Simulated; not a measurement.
The computed numbers are results of r²SCAN, scalar-relativistic (no spin polarisation) in a plane-wave PAW code at 500 eV, 10×10×10 k-mesh, Gaussian smearing of 0.05 eV; PAW files: the program's generated set soft_2.

A crystal of composition XAs, relaxed at this level of theory, gives this pattern between 10° and 80°.

Cu Kα1 powder pattern (kinematic, no thermal factors).
```
2θ (°)  relative intensity
 23.24                 100
 26.90                  19
 38.41                  68
 45.38                  53
 47.52                   6
 55.45                  12
 60.92                  23
 62.68                   8
 69.46                  25
 74.36                  17
```

Question: Which lattice and cell does the pattern come from?

Answer: Cubic, space group F-43m (No. 216), a = 6.624 Å, b = 6.624 Å, c = 6.624 Å, α = 90.00°, β = 90.00°, γ = 90.00°. The line positions fix the lattice at most, not the space group, and lines under 1 % of the strongest aren't listed; this is the group of the computed cell.

The calculation on XAs, where X is one element, gave:

```
Band gap                                     : zero (metallic)
Density of states at the Fermi level         : 0.88 states/(eV·atom)
Bader charges                                : X 1.73; As -1.73 e
f electrons (orthogonalised atomic orbitals) : X 0.42
Bulk modulus (Birch–Murnaghan)               : 65 GPa
Pressure derivative B0′                      : 4.0
```

Sites: X on 4a, As on 4d.

Question: Which element is X?
A. Pa
B. Th
C. Ac
D. Ra

Answer: B. X is Th, so the compound is ThAs.

This is a trial structure; measured cells of the compound in the Crystallography Open Database are in space group Fm-3m (rock salt).

These numbers lack spin–orbit coupling. The cell is a metal with an odd number of electrons, and spin polarisation wasn't tried.

Timing: 6 of the runs behind this (r2SCAN single point; inputs of 2 atoms) took 20 to 83 s of wall time each (median 24 s), on 2 threads (processor not recorded). The program was a development build.
